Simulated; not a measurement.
# Be₃Te₂S (Cmc2_1) at 2 levels of theory

One geometry, relaxed with PBE; plane waves with PAW potentials, scalar-relativistic. No spin polarisation. Gaps are the least over mesh and band path; pressure is positive in compression.

```
CELL_PARAMETERS angstrom
5.71788 -3.28995 0.00000
5.71788 3.28995 0.00000
0.00000 0.00000 6.26890
ATOMIC_POSITIONS crystal
Be 0.86362 0.13638 0.84577
Be 0.13638 0.86362 0.34577
Be 0.16397 0.53685 0.88948
Be 0.83603 0.46315 0.38948
Be 0.53685 0.16397 0.38948
Be 0.46315 0.83603 0.88948
Te 0.16795 0.50679 0.50104
Te 0.83205 0.49321 0.00104
Te 0.50679 0.16795 0.00104
Te 0.49321 0.83205 0.50104
S 0.84543 0.15457 0.49819
S 0.15457 0.84543 0.99819
```

| level | cutoff (eV) | k mesh | gap (eV) | pressure (GPa) |
| --- | --- | --- | --- | --- |
| PBE | 420 | 4×4×4 | 2.56 | 0.0 |

Q: What comes out on the same cell with r2SCAN?

A:
| level | cutoff (eV) | k mesh | gap (eV) | pressure (GPa) |
| --- | --- | --- | --- | --- |
| r2SCAN | 500 | 4×4×4 | 2.93 | -0.2 |

Spin-orbit coupling matters for the bands of heavy elements and is left out.

The structure comes from a proposed guess; another structure or a mixture of phases may lie lower.

Wall time of the runs with 12 atoms in the input, where recorded: PBE cell relaxation (2 runs), 28 to 93 s each; PBE single point, 3.6 min; r2SCAN single point, 5.8 min. They ran on one thread of AMD EPYC 7R43 (Zen 3). This isn't a like-for-like benchmark. The hosts were shared with other jobs. The program was a development build.
